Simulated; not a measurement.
## Charge transition levels of Mg started on an O site next to O started in the widest void in rocksalt MgO

Supercell of 65 atoms (a = 8.429 Å, b = 8.429 Å, c = 8.429 Å, α = 90.00°, β = 90.00°, γ = 90.00°), the single k point (¼, ¼, ¼) without its symmetry partners, the program with PAW and plane waves, without spin–orbit coupling. Each charge state was relaxed with PBEsol; other functionals are single points on PBEsol atoms; where several starts ran, each row takes the lowest. The valence top and gap of the host come from its small cell on a dense mesh, with the band extrema sought between the mesh points, lined up by the mean potential. Energies hold the monopole and alignment terms (assumed dielectric constant 9.8) and put the Fermi level at the host's valence top.

PBEsol (host gap 4.62 eV):

| charge | energy less that of q = +2 (eV) | moment (μB) | nearest atoms to the placed atom or the middle of the vacant sites (Å) |
| --- | --- | --- | --- |
| +2 | 0.000 | 0 (no spin) | O 1.84, O 1.84, O 1.84, O 1.84, Mg 2.27, Mg 2.27 |
| 0* | 9.811 | 0 (no spin) | O 1.87, O 1.87, O 1.87, Mg 2.22, Mg 2.43, Mg 2.43 |

Where do the PBEsol transition levels lie? A level (q/q′) is [E(q′) − E(q)]/(q − q′).

Among the charges computed, from the valence top: (+2/0) at 4.91 eV (with a starred state), above the gap, across charges that are missing here (it is a level only if those are never the lowest).

With a host gap of 6.46 eV, estimate where HSE06 puts the levels of the charges +2, 0.

Among the charges computed, from the valence top: (+2/0) at 6.35 eV, across charges that are missing here (it is a level only if those are never the lowest).

HSE06 (host gap 6.46 eV):

```
charge  energy less that of q = +2 (eV)  moment (μB)  nearest atoms to the placed atom or the middle of the vacant sites (Å)
    +2                            0.000  0 (no spin)                        O 1.84, O 1.84, O 1.84, O 1.84, Mg 2.27, Mg 2.27
     0                           12.700  0 (no spin)                       O 1.87, O 1.87, O 1.87, Mg 2.22, Mg 2.43, Mg 2.43
```

* the charge sits partly or wholly in a band of the host, so this cell can't place a level with this state, and a match or miss with it says little.

A level within a few tenths of an eV of an edge may be shallow, or near the edge only because that functional's gap is too small. A cell of this size at one k point can't place a shallow carrier.

Semilocal functionals tend to spread a hole or an electron that a hybrid traps, and a hybrid on PBEsol atoms lacks the distortion that traps it.

Each state relaxed from few starts and may have missed a lower structure; the structure can change with the charge, also beyond the atoms listed.

By PBEsol the host's top filled band at this k point lies 0.10 eV below the valence top and its lowest empty band 0.92 eV above the conduction edge. A charge in those bands shifts the levels by as much, and the point-charge term doesn't apply to it.

A level outside the gap means that one of its two charge states isn't stable for a Fermi level in the gap, in this cell.

Replacing an O by Mg and putting an O back into a void leaves the cell with just one extra Mg, the same composition as a magnesium interstitial. The short O distances in the +2 state, below the Mg–O bond length of the host, suggest that the pair has recombined into a Mg ion squeezed into a void, rather than surviving as an antisite beside an interstitial oxygen.

Such an ion is a double donor. Mg²⁺ has a closed shell, and the two surplus electrons must enter Mg 3s-like states, which also form much of the conduction-band edge and are pushed up by the surrounding oxide ions. This probably explains why +2 is the lower of the two computed charges over most of the gap. Whether the neutral state binds its electrons at the defect or releases them to the band remains open, as does any stable +1 state. Nor do energies taken relative to +2 show how readily the defect forms.

Wall time of the runs, where recorded: PBEsol single point (4 runs, 2 to 64 atoms), 0.5 to 16 s each on 7 to 8 threads, plus one NVIDIA GB300 GPU for 2 of the runs; HSE06 single point (6 runs, 2 to 65 atoms), 3.9 s to 3.8 min each on 7 to 8 threads, plus one NVIDIA GB300 GPU for 3 of the runs; PBEsol relaxation (2 runs, 65 atoms), 15 to 75 s each on 8 threads, plus one NVIDIA GB300 GPU for one of the runs. They ran on 7 to 8 threads of Arm Neoverse V2 or Intel Xeon Platinum 8259CL (where recorded), plus one NVIDIA GB300 GPU for 6 of the runs. Each time covers all that its run computed. Some machines were shared, so the times are rough. The program was a development build.
